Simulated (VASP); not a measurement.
## Li₂S (antifluorite), PBE relaxation of cell and atoms: the unnamed code's output and VASP's

Start cell

```yaml
crystal:
  lattice:
    - [0.00000, 2.62514, 2.62514]
    - [2.62514, 0.00000, 2.62514]
    - [2.62514, 2.62514, 0.00000]
  atoms:
    - { symbol: S, position: [0.00000, 0.00000, 0.00000] }
    - { symbol: Li, position: [0.25000, 0.25000, 0.25000] }
    - { symbol: Li, position: [0.75000, 0.75000, 0.75000] }
```

The unnamed code printed

```
basis re-selected at this cell: Δ(F+E_penalty+E_count) = -1.137e-6 eV, ΔP = -0.000 GPa vs the last step (what re-selecting the basis moved, of the pressure what is left beyond the Pulay correction that the steps carried, after the strain that the cell walked since its last selection, with what the two solves' SCF thresholds leave and, on support functions, any second-order correction that the steps lacked; it is no measure of the basis error at this ecutwfc). This SCF's stress stands 1.13e-3 GPa from its target on what of the cell is left free (relax.cell.stress_tol is 5.00e-2 GPa) and its largest allowed force component is 3.24e-17 eV/Å (relax.f_tol is 5.00e-3 eV/Å): within both
SCF converged after 4 iterations
Free energy (F): -1315.506280 eV
Harris-Foulkes:  -1315.506280 eV  (|F-HF|=1.02e-11)
Internal energy: -1315.506280 eV  (E = F + TS)
E sigma→0 (E₀):  -1315.506280 eV
Fermi energy:    4.009110 eV
--- Per-component energies (eV) ---
  E_band       = -178.172517
  E_kinetic    = 152.609091
  E_local      = -369.656151  (includes V_loc(G=0)·N_el)
  E_nonlocal   = -38.086199
  E_hartree    = 112.328088
  E_xc         = -120.178212
  E_vxc        = -117.195401  (∫ρ·V_xc dr)
  E_paw        = -642.493109  (= ΣΔE_a)
  E_vpaw       = -30.500101  (= ΣTr[D̂ρ^β])
  E_aug_tail   = 0.000050  (compensation charges beyond the density's cutoff)
  E_ewald      = -410.029836
  E_smearing   = -0.000000  (= −TS)
  E_closure    = 0.000000  (closes the sum)
  Σ components = -1315.506280   (vs F -1315.506280, Δ=0.00e0)
--- Forces (eV/Å), atoms counted from 1 ---
  atom   1  S     -0.00000000     0.00000000    -0.00000000
  atom   2  Li     0.00000000     0.00000000     0.00000000
  atom   3  Li    -0.00000000    -0.00000000    -0.00000000
  max |Σ_I F_I| component: 4.16e-17 eV/Å
--- Stress (GPa, compression-positive) ---
        0.001130      -0.000000      -0.000000
       -0.000000       0.001130      -0.000000
       -0.000000      -0.000000       0.001130
  P = ⅓ Tr σ = 0.0011 GPa (0.011 kbar)
--- Relaxed structure (6 steps of the walk, 6 accepted, 2 SCFs on fresh bases) ---
  F+E_penalty+E_count = -1315.50627952 eV   max|allowed force component| = 3.238e-17 eV/Å   (the final SCF, on the basis selected at the relaxed cell)
  cell:  # Å, volume = 46.4362 Å³
    - [-3.311991820794127e-34, 2.852828695610217, 2.852828695610217]
    - [2.852828695610217, -1.1719355676247863e-33, 2.852828695610217]
    - [2.852828695610217, 2.852828695610217, 2.2674405546385374e-33]
  atoms:
    - { symbol: S, position: [1.334861268734793e-34, -7.922675822448173e-35, -5.476586106834796e-35] }
    - { symbol: Li, position: [0.24999999999999997, 0.24999999999999997, 0.24999999999999997] }
    - { symbol: Li, position: [0.75, 0.75, 0.75] }
```

Each program uses its own PAW datasets. VASP's cell holds 12 valence electrons and the unnamed code's 12.

Q: What does VASP give for the same cell and level of theory?

A: relaxed cell vector lengths 4.030, 4.030, 4.030 Å; relaxed cell volume 46.28 Å³.

From OUTCAR

```
k-points           NKPTS =     29   k-points in BZ     NKDIM =     29   number of bands    NBANDS=     13

   NELECT =      12.0000    total number of electrons

   dimension x,y,z NGX =    32 NGY =   32 NGZ =   32
   dimension x,y,z NGXF=    64 NGYF=   64 NGZF=   64

  energy-cutoff  :      600.00
  volume of cell :       46.28
      direct lattice vectors                 reciprocal lattice vectors
     0.000000000  2.849583278  2.849583278    -0.175464253  0.175464253  0.175464253
     2.849583278  0.000000000  2.849583278     0.175464253 -0.175464253  0.175464253
     2.849583278  2.849583278  0.000000000     0.175464253  0.175464253 -0.175464253

 k-points in reciprocal lattice and weights: KPOINTS created by Atomic Simulation Env
   0.00000000  0.00000000  0.00000000       0.002
   0.12500000  0.00000000  0.00000000       0.016
   0.25000000  0.00000000  0.00000000       0.016
   0.37500000  0.00000000  0.00000000       0.016
   0.50000000  0.00000000  0.00000000       0.008
   0.12500000  0.12500000  0.00000000       0.012
   0.25000000  0.12500000  0.00000000       0.047
   0.37500000  0.12500000  0.00000000       0.047
   ...

 E-fermi :   2.0266

 k-point     1 :       0.0000    0.0000    0.0000
  band No.  band energies     occupation
      1     -42.7185      2.00000
      2     -42.6757      2.00000
      3      -9.5606      2.00000
      4       1.4604      2.00000
      5       1.4604      2.00000
      6       1.4604      2.00000
      7       5.7327      0.00000
      8       7.6895      0.00000
      9       7.6895      0.00000
     10       7.6895      0.00000
     11      12.6382      0.00000
     12      12.6382      0.00000
     13      13.8839      0.00000

 k-point     2 :       0.1250    0.0000    0.0000
  band No.  band energies     occupation
      1     -42.7168      2.00000
      2     -42.6775      2.00000
      3      -9.5042      2.00000
      4       0.8658      2.00000
      5       1.3727      2.00000
      6       1.3727      2.00000
      7       6.1633      0.00000
      8       7.9247      0.00000
      9       7.9248      0.00000
     10       8.0394      0.00000
     11      11.6760      0.00000
     12      11.6760      0.00000
     13      14.0290      0.00000

 k-point     3 :       0.2500    0.0000    0.0000
  band No.  band energies     occupation
      1     -42.7120      2.00000
      2     -42.6818      2.00000
      3      -9.3593      2.00000
      4      -0.2224      2.00000
      5       1.1827      2.00000
      6       1.1827      2.00000
      7       6.8331      0.00000
      8       8.2498      0.00000
      9       8.2498      0.00000
     10       8.8795      0.00000
     11      11.3075      0.00000
     12      11.3075      0.00000
     13      14.4643      0.00000

 k-point     4 :       0.3750    0.0000    0.0000
  band No.  band energies     occupation
      1     -42.7048      2.00000
      2     -42.6885      2.00000
      3      -9.2001      2.00000
      4      -1.0867      2.00000
      5       1.0168      2.00000
      6       1.0168      2.00000
      7       7.3549      0.00000
      8       8.1509      0.00000
      9       8.1509      0.00000
     10       9.6068      0.00000
     11      12.3780      0.00000
     12      12.3780      0.00000
     13      15.0149      0.00000

 k-point     5 :       0.5000    0.0000    0.0000
  band No.  band energies     occupation
      1     -42.6966      2.00000
      2     -42.6965      2.00000
      3      -9.1291      2.00000
      4      -1.4095      2.00000
      5       0.9538      2.00000
      6       0.9538      2.00000
      7       7.5689      0.00000
      8       8.0352      0.00000
      9       8.0352      0.00000
     10       9.8709      0.00000
     11      14.2566      0.00000
     12      14.2566      0.00000
     13      14.5003      0.00000

 k-point     6 :       0.1250    0.1250    0.0000
  band No.  band energies     occupation
      1     -42.7163      2.00000
      2     -42.6779      2.00000
      3      -9.4857      2.00000
      4       0.9722      2.00000
      5       1.1919      2.00000
      6       1.1919      2.00000
      7       6.2759      0.00000
      8       7.8098      0.00000
      9       8.1879      0.00000
     10       8.1879      0.00000
     11      10.7100      0.00000
     12      12.8894      0.00000
     13      14.4239      0.00000

 k-point     7 :       0.2500    0.1250    0.0000
  band No.  band energies     occupation
      1     -42.7128      2.00000
      2     -42.6811      2.00000
      3      -9.3707      2.00000
      4       0.1154      2.00000
      5       0.9513      2.00000
      6       1.0853      2.00000
      7       6.7153      0.00000
      8       8.1675      0.00000
      9       8.6202      0.00000
     10       8.6548      0.00000
     11      10.4524      0.00000
     12      12.6184      0.00000
     13      14.8693      0.00000

 ...

  Total        0.0047877      0.0047877      0.0047877     -0.0000000      0.0000000      0.0000000
  in kB        0.1657543      0.1657543      0.1657543     -0.0000000      0.0000000      0.0000000
  external PRESSURE =       0.1657543 kB  Pullay stress =       0.0000000 kB

 POSITION                                       TOTAL-FORCE (eV/Angst)
 -----------------------------------------------------------------------------------
      0.00000      0.00000      0.00000         0.000000      0.000000      0.000000
      1.42479      1.42479      1.42479        -0.000000      0.000000     -0.000000
      4.27437      4.27437      4.27437         0.000000     -0.000000      0.000000
 -----------------------------------------------------------------------------------
    total drift:                                0.000000     -0.000000      0.000000

  FREE ENERGIE OF THE ION-ELECTRON SYSTEM (eV)
  ---------------------------------------------------
  free  energy   TOTEN  =       -11.9959086971 eV

  energy  without entropy=      -11.9959086971  energy(sigma->0) =      -11.99590870
```

Timing: the PBE relaxation behind this (3 atoms in its input) took 21 s of wall time on one MPI rank of Intel Xeon Platinum 8488C. The command was `mpirun -np 1 vasp_std`. The host was shared with other jobs.
